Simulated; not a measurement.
# SeO2: from a trial structure to a relaxed crystal

Theory: DFT PBE, scalar-relativistic, plane waves, PAW. Cutoff 420 eV, Γ-centred k mesh, Gaussian smearing, collinear spin, first started from parallel moments.

The start puts SeO2 on the cubic Laves (C15) structure type (Fd-3m, No. 227), with Se in place of Mg, O in place of Cu, at a guessed volume.

```xyz
6
Lattice="0.0000 3.5012 3.5012 3.5012 0.0000 3.5012 3.5012 3.5012 0.0000" Properties=species:S:1:pos:R:3 pbc="T T T"
Se    0.0000    0.0000    0.0000
Se    1.7506    1.7506    1.7506
O     4.3765    4.3765    4.3765
O     4.3765    2.6259    2.6259
O     2.6259    2.6259    4.3765
O     2.6259    4.3765    2.6259
```

Steps on the 4×4×4 mesh (6 atoms). 7 of 7 steps are shown, and the free energy counts from the last. Trial steps that were taken back and renewals of the plane-wave basis can be among the rows.

| step | ΔF (meV/atom) | V (Å³/atom) | P (GPa) |
| --- | --- | --- | --- |
| 1 | 84.4 | 14.31 | -9.69 |
| 2 | -2.1 | 12.31 | -1.31 |
| 3 | -3.9 | 12.05 | 0.56 |
| 4 | -3.7 | 12.13 | 0.01 |
| 5 | 0.2 | 12.13 | -0.66 |
| 6 | -0.4 | 12.04 | 0.03 |
| 7 | 0.0 | 12.04 | -0.01 |

A final relaxation ran on a 10×10×10 mesh. The relaxed crystal, Fd-3m (No. 227):

```
Se O
1.0
     0.00000    3.29102    3.29102
     3.29102    0.00000    3.29102
     3.29102    3.29102    0.00000
Se O
2 4
Direct
  0.00000 0.00000 0.00000
  0.25000 0.25000 0.25000
  0.62500 0.62500 0.62500
  0.12500 0.62500 0.62500
  0.62500 0.62500 0.12500
  0.62500 0.12500 0.62500
```

```
Volume per atom          : 11.88 Å³
Density                  : 5.17 g/cm³
Energy over the elements : 1.55 eV/atom
Gap on the 10×10×10 mesh : 0 eV (a metal)
Net moment per atom      : 0.92 μB
Largest site moment      : 1.30 μB
```

Formation energies are uncorrected and refer to the elements' standard structures at the same level (O₂ as a molecule).

The final run used a 10×10×10 mesh on its 6-atom cell and 0.10 eV smearing. The k mesh leaves about 4 meV/atom of noise in metals.

A structure relaxed within its symmetry needn't be a true minimum.

Cost: 3 runs of about 0.97 core-minutes in all, on Intel Xeon 6975P-C (Granite Rapids) (shared hosts).